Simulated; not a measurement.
The calculation used DFT PBE, scalar-relativistic, plane waves, PAW. All cells share a 420 eV cutoff and Γ-centred k meshes spaced at most about 0.3 Å⁻¹ (about 0.25 or finer for metals, 2π included). No spin polarisation.

These are static total energies at zero pressure.

Two forms of TiGe2W4 were relaxed alike.

A.

```
CELL_PARAMETERS angstrom
-4.93313 4.93313 2.42772
4.93313 -4.93313 2.42772
4.93313 4.93313 -2.42772
ATOMIC_POSITIONS crystal
Ti 0.25000 0.25000 0.00000
Ti 0.75000 0.75000 0.00000
Ge 0.86103 0.36103 0.22206
Ge 0.36103 0.13897 0.50000
Ge 0.13897 0.63897 0.77794
Ge 0.63897 0.86103 0.50000
W 0.08937 0.22582 0.31518
W 0.77418 0.08937 0.86355
W 0.72582 0.58937 0.31518
W 0.41063 0.72582 0.13645
W 0.22582 0.91063 0.13645
W 0.58937 0.27418 0.86355
W 0.27418 0.41063 0.68482
W 0.91063 0.77418 0.68482
```

B.

```
CELL_PARAMETERS angstrom
3.73532 0.00000 0.00000
0.00000 3.73532 0.00000
0.00000 0.00000 8.62280
ATOMIC_POSITIONS crystal
Ti 0.50000 0.50000 0.00000
Ge 0.50000 0.00000 0.76055
Ge 0.00000 0.50000 0.23946
W 0.50000 0.00000 0.24614
W 0.00000 0.50000 0.75386
W 0.50000 0.50000 0.50000
W 0.00000 0.00000 0.50000
```

Question: Which is lower in energy, and by how much?

Answer: A is lower, by 37 meV/atom. A has space group I4/mcm (No. 140), 16.9 Å³/atom and no gap on its mesh; B has space group P-4m2 (No. 115), 17.2 Å³/atom and no gap. Counting Ti or W atoms around Ge (for each partner element, those within 1.25 times its shortest distance or 1.15 times the sum of covalent radii, where it is the nearest in units of that sum or under 1.3), A has Ge 8 and B has Ge 10. Even the lower one lies +0.35 eV/atom against the reference forms of the elements (uncorrected), so neither is stable at this level. Both come from invented guesses. The lowest form computed isn't among them: it has space group P4_2/mnm (No. 136), 16.9 Å³/atom and lies 119 meV/atom below the best shown.

These runs have no spin–orbit coupling, which can matter for W. Cells relaxed within their symmetry can be saddle points. Some candidate types were left out of the draw beforehand, so a known form may be missing.
